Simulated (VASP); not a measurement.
Set up this calculation in VASP 6.6.1, as the native input.

| Quantity | Value |
| --- | --- |
| Task | relaxation of the atoms |
| Functional | PBE |
| Dispersion | D3(BJ) |
| Potentials or basis | VASP PAW PBE potentials, release 64 (Ti_sv, O, Sr_sv) |
| Cutoff | 520 eV |
| k mesh | 9 × 9 × 1 |
| Occupations | gaussian, width 0.05 eV |
| Spin | no spin polarisation |
| Dipole correction | yes |
| Further INCAR settings | ALGO = Normal; EDIFF = 1e-06; IBRION = 2; EDIFFG = -0.02; NSW = 90 |

The structure of Sr2Ti3O8 lies in POSCAR:

```
Sr2Ti3O8
1.0
    3.9129900000      0.0000000000      0.0000000000
    0.0000000000      3.9129900000      0.0000000000
    0.0000000000      0.0000000000     27.5056577100
Ti O Sr
3 8 2
Direct
    0.5000000000      0.5000000000      0.3577387200
    0.5000000000      0.5000000000      0.5000000000
    0.5000000000      0.5000000000      0.6422612800
    0.0000000000      0.5000000000      0.3577387200
    0.5000000000      0.0000000000      0.3577387200
    0.5000000000      0.5000000000      0.4288693600
    0.0000000000      0.5000000000      0.5000000000
    0.5000000000      0.0000000000      0.5000000000
    0.5000000000      0.5000000000      0.5711306400
    0.0000000000      0.5000000000      0.6422612800
    0.5000000000      0.0000000000      0.6422612800
    0.0000000000      0.0000000000      0.4288693600
    0.0000000000      0.0000000000      0.5711306400
```

The cell was built by a generator and needn't be a form met in nature.

One way to write it, as run:

INCAR

```
  PREC = Accurate
  ENCUT = 520
  EDIFF = 1E-6
  ISMEAR = 0
  SIGMA = 0.05
  LREAL = F
  LASPH = T
  NELM = 120
  ALGO = Normal
  ISIF = 2
  LWAVE = F
  LCHARG = F
  LDIPOL = T
  IDIPOL = 3
  DIPOL = 0.5 0.5 0.500
  GGA = PE
  IVDW = 12
  IBRION = 2
  NSW = 90
  EDIFFG = -0.02
  KPAR = 4
```

KPOINTS

```
regular mesh
0
Gamma
  9 9 1
```

Potentials or basis: VASP PAW PBE potentials, release 64 (Ti_sv, O, Sr_sv).

Launch:

```bash
$ cat potpaw_PBE.64/Ti_sv/POTCAR potpaw_PBE.64/O/POTCAR potpaw_PBE.64/Sr_sv/POTCAR > POTCAR
$ mpirun -np 4 vasp_std > vasp.out
```

It gave:

| Item | Value |
| --- | --- |
| Energy gained by relaxing | 21.0 meV/atom |
| Ionic steps | 9 |
| Largest force after relaxing | 0.011 eV/Å |
| Band gap on the k mesh | 1.14 eV, indirect (least direct gap 1.82 eV) |
| Dispersion energy per atom | -0.196 eV |

Wall time 18 min on 4 MPI ranks on Intel(R) Xeon(R) 6975P-C (Granite Rapids), with other jobs on the host, peak memory 0.7 GiB a rank.
